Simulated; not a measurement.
## Pressure against volume in Ta2B2C3

The structure comes from a proposed guess, relaxed at this level; another structure or a mixture of phases may lie lower.

Computed with DFT PBE, scalar-relativistic, plane waves, PAW. Settings of the last relaxation (7-atom cell): 420 eV, 12×12×4 k points, Gaussian smearing of 0.10 eV, no spin polarisation.

```yaml
crystal:
  lattice:
    - [2.87791, 0.00000, 0.00000]
    - [-1.43896, 2.49234, 0.00000]
    - [0.00000, 0.00000, 10.83703]
  atoms:
    - { symbol: Ta, position: [0.33333, 0.66667, 0.12986] }
    - { symbol: Ta, position: [0.66667, 0.33333, 0.87014] }
    - { symbol: B, position: [0.00000, 0.00000, 0.30359] }
    - { symbol: B, position: [0.00000, 0.00000, 0.69641] }
    - { symbol: C, position: [0.33333, 0.66667, 0.70188] }
    - { symbol: C, position: [0.66667, 0.33333, 0.29812] }
    - { symbol: C, position: [0.00000, 0.00000, 0.00000] }
```

The cell was set to several volumes, with shape and atoms relaxed at each where symmetry leaves them free. Pressure is positive in compression, and energies count from the lowest row. No row has a gap on its mesh.

```
row  V (Å³/atom)  P (GPa)  ΔE (meV/atom)
  1        9.772     3.50            7.9
  2       10.105        ?              ?
  3       10.438     0.66            0.9
  4       10.771     0.26            0.2
  5       11.104     0.03            0.0
  6       11.438    -0.12            0.0
  7       11.771    -0.14            0.1
  8       12.215    -0.17            0.3
```

Problem. Find B = −V·ΔP/ΔV from rows 4 and 6 and from rows 1 and 3, and from the two its slope B′ and its value B0 at zero pressure.

Solution. Rows 4 and 6 give −(10.771 + 11.438)/2 × (-0.12 − (0.26))/(11.438 − 10.771) = 6.3 GPa at a mean pressure of 0.07 GPa. Rows 1 and 3 give −(9.772 + 10.438)/2 × (0.66 − (3.50))/(10.438 − 9.772) = 43.1 GPa at a mean pressure of 2.08 GPa. So B′ = (43.1 − 6.3)/(2.08 − (0.07)) = 18.31 and B0 = 6.3 − 18.31 × (0.07) = 5.0 GPa. A third-order Birch–Murnaghan fit to all the energies gives B0 = 7.4 GPa and B′ = 30.1.

Problem. Estimate the pressure and energy of row 2.

Solution. From row 5, V0 = 11.104 × (1 + (0.03)/5.0) = 11.171 Å³/atom. Murnaghan's form P = (B0/B′)·[(V0/V)^B′ − 1] gives (5.0/18.31) × [(11.171/10.105)^18.31 − 1] = 1.44 GPa; the computed pressure is 1.51 GPa, so the estimate is off by -0.07 GPa. The work of compression from row 3, with the mean of the two pressures, gives ΔE = 0.9 + (1.44 + 0.66)/2 × (10.438 − 10.105)/160.2 × 1000 = 3.1 meV/atom (1 eV/Å³ = 160.2 GPa); the computed value is 2.9 meV/atom.

Spin–orbit coupling, which can matter for Ta, is left out. All volumes keep the k mesh of the relaxed cell. A later test with randomly moved atoms came back to the same energy, though modes that don't fit the test's cell weren't probed.

Wall times with 7 atoms in the input, where recorded: PBE cell relaxation (2 runs), 24 to 38 s each; PBE fixed-volume relaxation (7 runs), 53 to 78 s each. They ran on one thread of Arm Neoverse V1. Launch command: `dft run input.yaml --threads 1 --pin off --max-ram 2560MiB --backend cpu --events-out ev --progress --plain --runs-dir out`. The times give a sense of scale, and aren't a controlled comparison. The hosts were shared with other jobs. The program was a development build.
